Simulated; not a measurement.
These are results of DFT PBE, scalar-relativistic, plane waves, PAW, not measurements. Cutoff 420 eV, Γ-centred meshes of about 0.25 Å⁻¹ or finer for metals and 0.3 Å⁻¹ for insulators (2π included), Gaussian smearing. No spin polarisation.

Relaxed structures of Ga₃BiO₄, with energies over the first row. Coordination counts O atoms around Bi and Ga (those within 1.25 times the shortest such distance or 1.15 times the sum of covalent radii; the shortest distance is added where it is long for a bond; a slash parts the counts of unlike sites).

```tsv
#	form	sites	V (Å³/atom)	coordination	ΔE (meV/atom)
1	I-42m	Ga 4d, 2a; Bi 2b; O 8i	15.1	Ga 4/4 from 2.6 Å, Bi 4 from 2.6 Å	0
2	I422	Ga 4c, 2b; Bi 2a; O 8j	15.8	Ga 4/8 from 3.0 Å, Bi 8 from 3.0 Å	272
```

A further structure, relaxed alike:

```
Ga Bi O
1.0
     3.59027    0.00000    0.00000
     0.00000    3.59027    0.00000
     0.00000    0.00000    9.21484
Ga Bi O
3 1 4
Direct
  0.00000 0.00000 0.78695
  0.00000 0.00000 0.21305
  0.50000 0.50000 0.00000
  0.50000 0.50000 0.50000
  0.00000 0.50000 0.86354
  0.50000 0.00000 0.13646
  0.00000 0.50000 0.13646
  0.50000 0.00000 0.86354
```

Problem. Where does it fall in the ranking, and at what energy?

Solution. It falls between rows 1 and 2, 222 meV/atom above row 1, with space group P4/mmm (No. 123) and 14.8 Å³/atom. Counting O atoms around Bi and Ga, this cell has Ga 4/8, Bi 8 from 3.8 Å and row 1 has Ga 4/4 from 2.6 Å, Bi 4 from 2.6 Å. Around Ga on a site of symmetry 4mm lie 4 O at 1.93 Å, 4 Ga at 3.21 Å, 4 Ga at 3.59 Å and 4 Bi at 3.67 Å; around Ga on a site of symmetry 4/mmm lie 8 O at 2.19 Å; around Bi lie 4 Bi at 3.59 Å, 8 Ga at 3.67 Å and 8 O at 3.80 Å; O is surrounded by 2 Ga at 1.93 Å, 2 Ga at 2.19 Å, 5 O at 2.51–2.54 Å, 8 O at 3.57–3.59 Å, 2 Ga at 3.69 Å and 2 Bi at 3.80 Å.

No dispersion correction is applied, so the spacing and binding between layers, chains or molecules are poorly described (P4/mmm), and this can change margins and order among such cells. Spin–orbit coupling, which can matter for Bi, is left out. With atoms moved at random, row 1 (by 66 meV/atom) fell into a lower structure. Row 2 and the further cell had no clear such test and can be saddle points.

Run times: 3 of the runs behind this (PBE cell relaxation; inputs of 8 atoms) needed 2.7 to 4.4 min of wall time each, on one thread of Intel Xeon Platinum 8375C (Ice Lake). Launch command: `dft run input.yaml --threads 1 --pin off --max-ram 2560MiB --backend cpu --events-out ev --progress --plain --runs-dir out`. The hosts were shared, and the program was a development build.
